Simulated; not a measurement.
## Structures of CsSn: which is lowest?

Plane-wave DFT with scalar-relativistic PAW potentials, cutoff 420 eV, Γ-centred meshes chosen by cell and gap, Gaussian smearing with energies taken to zero width. Every cell was relaxed (cell and atoms) in a run of its own, within the symmetry of its start. Functional: PBE.

Relaxed structures (starts from databases or built by putting these elements on another compound's sites):
A. P6_3mc, 4 atoms in the computed cell, a = 3.798 Å, c = 13.826 Å; sites (symmetry × multiplicity) Cs 3m. × 2, Sn 3m. × 2; start: built
B. R-3m, 2 atoms in the computed cell, a = 3.816 Å, c = 19.620 Å; sites (symmetry × multiplicity) Cs -3m × 3, Sn -3m × 3; start: built

Question: Rank them by energy. Could pressure change the order?

Answer:
| structure | group | E − E(lowest) (meV/atom) | V (Å³/atom) | gap on mesh (eV) |
| --- | --- | --- | --- | --- |
| B | R-3m | 0.0 | 41.24 | 0.00 |
| A | P6_3mc | 138 | 43.17 | 0.00 |

B is lowest, 138 meV/atom under A. The lowest is also the densest of these, so pressure wouldn't bring one of the others in at first order. Other structures may lie lower than all of these, and vibrations aren't counted.

Spin-orbit coupling is left out, which matters for the bands of heavy elements.

Run times: of two timed runs behind this (PBE cell relaxation; inputs of 2 to 4 atoms), the shorter needed 2.1 min of wall time and the longer 3.3 min, on one thread of Arm Neoverse V2. Launch command: `dft run input.yaml --threads 1 --pin off --max-ram 2560MiB --backend cpu --events-out ev --progress --plain --runs-dir out`. The hosts were shared with other jobs. The program was a development build.
